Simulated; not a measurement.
Kick test of a cell of YTl

It was reached by relaxing an invented guess, and it needn't be the stable form of this composition.

Computed with DFT PBE, scalar-relativistic, plane waves, PAW. Settings: cutoff 420 eV, Γ-centred mesh 12×12×6 on the computed 4-atom cell, Gaussian smearing of 0.10 eV; no spin polarisation.

The cell below (4 atoms, space group P-3m1 (No. 164)) is relaxed within its symmetry.

```
Y Tl
1.0
     3.61473    0.00000    0.00000
    -1.80736    3.13045    0.00000
     0.00000    0.00000   10.65891
Y Tl
2 2
Direct
  0.66667 0.33333 0.86664
  0.33333 0.66667 0.13336
  0.33333 0.66667 0.61970
  0.66667 0.33333 0.38030
```

For the test a repeat of it with 8 atoms (edges 3.61, 6.26, 10.66 Å) was strained at random (σ = 1.5 % a component), the atoms were moved at random (σ = 0.05 Å), and all was relaxed again on a coarse 6×4×2 mesh (in the run’s order of axes) with 0.20 eV smearing, with no symmetry imposed.

These runs have no spin–orbit coupling, which can matter for Tl.

Q: Does it come back?

A: It returns, within 1 meV/atom of the unmoved cell on that mesh and with the same symmetry when read at 0.1 Å (P-1 at 0.01 Å, so small strains and shifts remain). So it is stable against the distortions that fit this cell and that this random move excites. Modes that don't fit the cell aren't tested.

Wall-clock times, where recorded: PBE single point (8 atoms), 16 s; PBE cell relaxation (2 runs, 4 to 8 atoms), 36 s to 2.2 min each. They ran on one thread of Arm Neoverse V1. Launch command: `dft run input.yaml --threads 1 --pin off --max-ram 2560MiB --backend cpu --events-out ev --progress --plain --runs-dir out`. This isn't a like-for-like benchmark. The hosts were shared, so the times are rough. The program was a development build.
